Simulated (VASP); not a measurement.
Wanted: the native input for a VASP 6.6.1 run.

- Task: single point
- Functional: PBE
- Dispersion: D3(BJ)
- Potentials or basis: VASP PAW PBE potentials, release 64 (Zn, O)
- Cutoff: 520 eV
- k mesh: 9 × 9 × 1
- Occupations: gaussian, width 0.02 eV
- Spin: no spin polarisation
- Dipole correction: yes
- Further INCAR settings: ALGO = Normal; EDIFF = 1e-07; NBANDS = 16

The structure of ZnO lies in POSCAR:

```
ZnO
1.0
    3.2707358225      0.0000000000      0.0000000000
   -1.6353679113      2.8325403113      0.0000000000
    0.0000000000      0.0000000000     28.0000000000
Zn O
1 1
Direct
    0.3333333333      0.6666666667      0.5000000000
    0.6666666667      0.3333333333      0.5000000000
```

The cell was built by a generator and needn't be a form met in nature.

The input as run:

INCAR

```
PREC     = Accurate       # precision mode
ENCUT    = 520            # plane-wave cutoff, eV
EDIFF    = 1E-7           # SCF threshold, eV
ISMEAR   = 0              # smearing method
SIGMA    = 0.02           # smearing width, eV
LREAL    = F              # projectors in reciprocal space
LASPH    = T              # aspherical terms in the spheres
NELM     = 80             # most SCF steps
ALGO     = Normal         # electronic algorithm
ISIF     = 2              # what is computed and relaxed
LWAVE    = F              # write WAVECAR
LCHARG   = F              # write CHGCAR
LDIPOL   = T            
IDIPOL   = 3            
DIPOL    = 0.5 0.5 0.500
GGA      = PE             # functional
IVDW     = 12             # dispersion correction
NBANDS   = 16             # bands
```

KPOINTS

```
Automatic mesh
0
Gamma
  9 9 1
```

Potentials or basis: VASP PAW PBE potentials, release 64 (Zn, O).

Run with:

```console
$ cat potpaw_PBE.64/Zn/POTCAR potpaw_PBE.64/O/POTCAR > POTCAR
$ mpirun -np 1 vasp_std > vasp.out
```

It gave:

```json
{
 "Band gap on the k mesh": "1.66 eV, direct",
 "Dispersion energy per atom": "-0.082 eV"
}
```

It took 56 s on 1 thread of Intel(R) Xeon(R) 6975P-C (Granite Rapids), on a shared host, peak memory 0.36 GiB.
